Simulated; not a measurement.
**CsI: levels along high-symmetry lines**

```
CELL_PARAMETERS angstrom
0.00000 3.92710 3.92710
3.92710 0.00000 3.92710
3.92710 3.92710 0.00000
ATOMIC_POSITIONS crystal
Cs 0.00000 0.00000 0.00000
I 0.50000 0.50000 0.50000
```

Atoms are numbered in the order listed.

The structure comes from a relaxation in the same program, started in the rocksalt type, and has space group Fm-3m. Whether it is a known phase or the ground state wasn't checked.

Spin–orbit coupling is left out, though it moves levels of the heavy atoms by tenths of an eV or more.

Computed with an electronic-structure code, DFT, PBE, all-electron LAPW, scalar-relativistic.

Numerical set-up: a Γ-centred 9×9×9 k mesh, Fermi–Dirac smearing of 0.05 eV, basis error target 0.25 meV/atom, no spin polarisation.

Points in fractions of the reciprocal vectors of this cell: Γ (0, 0, 0), X (0.5, 0, 0.5), U (0.625, 0.25, 0.625), K (0.375, 0.375, 0.75), L (0.5, 0.5, 0.5), W (0.5, 0.25, 0.75). The path joins them by straight lines in the order Γ–X–U–K–Γ–L–W–X; legs that retrace an earlier one aren't tabulated. Energies are in eV from the top of the valence band.

(1) Is there a gap, and where are the band edges?

(2) List the levels between -8 and 5.5 eV at the symmetry points.

## Answers

(1) 3.87 eV, direct at Γ.

(2) 
Γ: -6.78 (×3), 0.00 (×3), 3.87
X: -6.92, -6.84 (×2), -0.29, -0.10 (×2), 4.51
U: -6.90, -6.81, -6.80, -0.36, -0.26, -0.21, 5.11
K: -6.90, -6.81, -6.80, -0.36, -0.26, -0.21, 5.11
L: -6.78 (×2), -6.74, -0.74, -0.31 (×2)
W: -6.88 (×2), -6.76, -0.40, -0.22 (×2)

The run behind this (2 atoms in its input) took 19 s (wall time) on one thread of Arm Neoverse V2, with a peak memory of 0.32 GiB. Command: `dft run input.yaml --threads 1 --pin off --max-ram 2048MiB --backend cpu --events-out ev --progress --plain --runs-dir out`. The host was shared with other jobs. The program was a development build.
